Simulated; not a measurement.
A 12-atom cell of Zr3SiO8 built on the anatase structure (relaxed group Cm), relaxed with r2SCAN. The symmetry is Cm (No. 8, monoclinic); a = 11.019 Å, b = 3.936 Å, c = 7.640 Å, β = 110.7° in the conventional setting, 12.92 Å³ an atom. Around Zr lie 5 O at 2.02–2.08 Å; around Zr lie 6 O at 2.00–2.21 Å; around O lie 3 Zr at 2.03–2.12 Å; around O lie 1 Si at 1.74 Å and 1 Zr at 2.00 Å; around O lie 3 Zr at 2.02–2.11 Å; around O lie 3 Zr at 2.04–2.13 Å; around Zr lie 6 O at 2.03–2.13 Å; around Si lie 6 O at 1.74–2.00 Å (further sites aren't listed).

```cif
data_structure
_symmetry_space_group_name_H-M 'Cm'
_symmetry_Int_Tables_number 8
_cell_length_a 11.0190
_cell_length_b 3.9359
_cell_length_c 7.6399
_cell_angle_alpha 90.000
_cell_angle_beta 110.669
_cell_angle_gamma 90.000
_cell_volume 310.01
loop_
_atom_site_label
_atom_site_type_symbol
_atom_site_symmetry_multiplicity
_atom_site_Wyckoff_symbol
_atom_site_fract_x
_atom_site_fract_y
_atom_site_fract_z
_atom_site_occupancy
Zr1 Zr 2 a 0.97410 0.00000 0.98417 1
Zr2 Zr 2 a 0.75808 0.50000 0.36845 1
O1 O 2 a 0.96368 0.50000 0.47372 1
O2 O 2 a 0.72709 0.50000 0.09382 1
O3 O 2 a 0.55356 0.50000 0.26645 1
O4 O 2 a 0.80537 0.00000 0.41888 1
Zr3 Zr 2 a 0.51163 0.50000 0.50866 1
Si1 Si 2 a 0.74016 0.50000 0.87362 1
O5 O 2 a 0.91249 0.50000 0.95082 1
O6 O 2 a 0.71582 0.50000 0.63071 1
O7 O 2 a 0.56550 0.50000 0.79402 1
O8 O 2 a 0.77252 0.00000 0.88668 1
```

The questions ask for values computed with an electronic-structure code on this geometry. Values at 0 K without nuclear motion; no magnetic order is allowed, and the phase may be a hypothetical one.

Task: What gap does PBE give, and where are the band edges?

Result: PBE gives an indirect gap of 3.37 eV, from D₂–A (0.07 of the way from D₂) to Γ; the least direct gap is 3.59 eV at L₂.

Task: Estimate the gap with PBE+SOC on 8×8×4.

Result: With PBE+SOC the valence top lies at k = (0.240, -1/4, -1/2) and the conduction bottom at Γ, 3.37 eV higher; the smallest vertical gap, at L₂, is 3.59 eV. The gap differs by 0.00 eV from PBE's.

Task: Estimate the gap with r2SCAN on 8×8×4.

Result: The r2SCAN gap is indirect, 3.87 eV (k = (0.240, -1/4, -1/2) to Γ), below the direct gap of 4.05 eV at L₂. The gap differs by +0.50 eV from PBE's.

Task: How does the gap change from PBE to HSE06 (4×4×2)?

Result: The HSE06 gap is indirect, 4.97 eV (k = (0.240, -1/4, -1/2) to Γ), below the direct gap of 5.19 eV at L₂. The gap differs by +1.60 eV from PBE's.

Task: How does the gap change from PBE to PBE0 (4×4×2)?

Result: PBE0 gives an indirect gap of 5.74 eV, from k = (0.240, -1/4, -1/2) to Γ; the least direct gap is 5.96 eV at L₂. The gap differs by +2.37 eV from PBE's.

Task: What do these levels agree on?

Result: r2SCAN covers 32 % of the step from PBE to HSE06. For gaps to 0.1 eV, spin-orbit coupling (up to 0.01 eV here) can be left out. Among these functionals the gap stays indirect.

Only the levels marked +SOC include spin-orbit coupling.

Where an edge lies off the special points, it is a point of the mesh or the k point where a search put PBE's edge or least direct gap, reused for the other functionals, whose own edges may lie a little apart.

Coordinates of k points refer to the reciprocal vectors of the primitive cell of the runs.

The meshes of the hybrids are coarse, so their gaps aren't converged to the digits shown.

Cost: 7 timed runs behind this (inputs of 12 atoms) needed 4.2 to 51 s of wall time each (median 19 s), on one NVIDIA H100 GPU, with 2 threads of AMD EPYC 7R13 (Zen 3). For example: PBE band structure, 4.2 s; r2SCAN single point, 10 s; r2SCAN relaxation, 19 s; PBE relaxation, 33 s; HSE06 single point, 47 s; PBE0 single point, 51 s. Each time covers all that its run computed. The hosts were shared with other jobs. The program was a development build.
